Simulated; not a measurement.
Method: PBE, no spin polarisation; PAW, plane waves to 420 eV, 3×4×3 (shifted by 0.5, 0.5, 0.5 steps) mesh, fermi-dirac occupations (width 0.1 eV), atoms fixed.

Computed maps in the lattice plane spanned by a (left to right, 8.25 Å, 25 points from zero) and b (bottom to top, 4.19 Å, 13 points from zero), 90° apart, at height 0.997 along c. The fields are smooth PAW ones with compensation charges, not the true ones near nuclei.

Valence density. Digits on a logarithmic scale: 0 up to 0.03 e/Å³, each further digit a factor of 1.6, 9 from 1.3 e/Å³ up:
```
4689975444444468986544444
5799996444444599998544444
5999997444444699999544444
5899996444444699999544444
4699985444444589997544444
4456654444444457765444444
4444444567765444444556655
4444444699996444444589996
5444444799997444444699998
5444445899997444444699999
5444444799996444444699998
4444444579975444444579986
4455554455544445555555554
```

The cell is GdTiGe. Which atoms lie within 0.2 Å of this plane, and where (fractions of a and b)?

Ti at (0.38, 0.25), Ti at (0.87, 0.24), Ti at (0.13, 0.76), Ti at (0.63, 0.75). The whole cell:
```yaml
crystal:
  lattice:
    - [8.24546, -0.01949, 0.05597]
    - [-0.00975, 4.19269, 0.05092]
    - [4.17586, 0.08692, 7.87724]
  atoms:
    - { symbol: Ti, position: [0.37868, 0.25414, 0.99703] }
    - { symbol: Ti, position: [0.87445, 0.23995, 0.98935] }
    - { symbol: Ti, position: [0.13028, 0.75904, 0.00054] }
    - { symbol: Ti, position: [0.63198, 0.74569, 0.00253] }
    - { symbol: Ge, position: [0.01086, 0.24779, 0.22493] }
    - { symbol: Ge, position: [0.50804, 0.25376, 0.23788] }
    - { symbol: Ge, position: [0.48851, 0.71872, 0.76152] }
    - { symbol: Ge, position: [0.99215, 0.76127, 0.76774] }
    - { symbol: Gd, position: [0.28952, 0.26246, 0.64310] }
    - { symbol: Gd, position: [0.80793, 0.25548, 0.65422] }
    - { symbol: Gd, position: [0.20221, 0.77634, 0.34259] }
    - { symbol: Gd, position: [0.68255, 0.73932, 0.37120] }
```

Origin: a strained cell with displaced atoms, so it need not be a known compound. Caveats: no spin polarisation, so a magnetic state may lie lower; open f shell without moments; the k mesh is coarse if the cell is a metal.

Timing: the run behind this (12 atoms in its input) took 5.7 min of wall time on one thread (processor not recorded). The program was a development build.
